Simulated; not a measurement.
Free-standing sheet of LuAs, relaxed with PBE+D3(BJ):

```yaml
crystal:
  lattice:
    - [4.59946, 0.00000, 0.00000]
    - [-2.29973, 3.98325, 0.00000]
    - [0.00000, 0.00000, 28.00000]
  periodic: [true, true, false]
  atoms:
    - { symbol: Lu, position: [0.33333, 0.66667, 0.50000] }
    - { symbol: As, position: [0.66667, 0.33333, 0.50000] }
```

All runs: unnamed code, plane waves and PAW. First level: PBE+D3(BJ), scalar-relativistic. Plane waves to 420 eV, a k mesh through Γ of 9×9×1 on the computed 2-atom cell and Gaussian smearing (0.02 eV); no spin polarisation. The sheet is isolated along c (Coulomb cut-off).

```json
{
  "Band gap on the sampled k points": "1.62 eV",
  "Least direct gap": "1.90 eV",
  "Ionisation potential from the Kohn-Sham band edge": "4.72 eV",
  "Electron affinity from the Kohn-Sham band edge": "3.10 eV"
}
```

(1) What does PBE+D3(BJ) with spin-orbit coupling give at the same atoms (9×9×1 mesh, 420 eV)?

The sheet is a generated trial structure of the honeycomb type, which may not exist.

Answers

(1) Band gap on the sampled k points 1.62 eV; least direct gap 1.90 eV; ionisation potential from the Kohn-Sham band edge 4.72 eV; electron affinity from the Kohn-Sham band edge 3.10 eV.

Wall time of the runs with 2 atoms in the input: PBE+D3(BJ) single point, 52 s; PBE+D3(BJ) single point with spin-orbit coupling, 2.1 min. They ran on 2 threads of Intel Xeon Platinum 8375C (Ice Lake). This isn't a like-for-like benchmark. The hosts were shared with other jobs. The program was a development build.
